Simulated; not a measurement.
The calculation used DFT PBE, scalar-relativistic, plane waves, PAW. Settings: cutoff 420 eV, Γ-centred meshes spaced at most about 0.3 Å⁻¹, and about 0.25 Å⁻¹ or finer for metals (2π included), Gaussian smearing. No spin polarisation.

These are static total energies at zero pressure.

Two relaxed structures of ZrPb₂O₃:

A.

```
Zr Pb O
1.0
     3.71371    0.00000    0.00000
    -1.85686    3.21617    0.00000
     0.00000    0.00000   10.03416
Zr Pb O
1 2 3
Direct
  0.00000 0.00000 0.00000
  0.00000 0.00000 0.28959
  0.00000 0.00000 0.71041
  0.33333 0.66667 0.50000
  0.66667 0.33333 0.50000
  0.00000 0.00000 0.50000
```

B.

```
Zr Pb O
1.0
     4.09467    0.00000    0.00000
    -2.04734    3.54609    0.00000
     0.00000    0.00000    9.09898
Zr Pb O
1 2 3
Direct
  0.00000 0.00000 0.50000
  0.00000 0.00000 0.83183
  0.00000 0.00000 0.16817
  0.50000 0.00000 0.00000
  0.00000 0.50000 0.00000
  0.50000 0.50000 0.00000
```

Task: Which form is favoured at zero pressure, and by what margin per atom?

Result: B is lower, by 226 meV/atom. A has space group P6/mmm (No. 191), 20.0 Å³/atom and no gap on its mesh; B has space group P6/mmm (No. 191), 22.0 Å³/atom and no gap. Counting O atoms around Pb and Zr (those within 1.25 times the shortest such distance or 1.15 times the sum of covalent radii, 1.27 where that leaves under three; a plus sign parts nearer from farther groups; the shortest distance is added where it exceeds 1.18 times the sum of covalent radii), A has Zr 14+12 from 5.0 Å, Pb 1 and B has Zr 12+12 from 5.0 Å, Pb 6 from 2.6 Å. The lower one is the more open, so pressure narrows the difference. Even the lower one lies +0.70 eV/atom against the reference forms of the elements (uncorrected), so neither is stable at this level. Both come from invented guesses. The lowest form computed isn't among them: it has space group P6/mmm (No. 191), 18.4 Å³/atom and lies 0.86 eV/atom below the best shown.

Spin–orbit coupling, which can matter for Pb, is left out. Cells relaxed within their symmetry can be saddle points. Some candidate types were left out of the draw beforehand, so a known form may be missing.
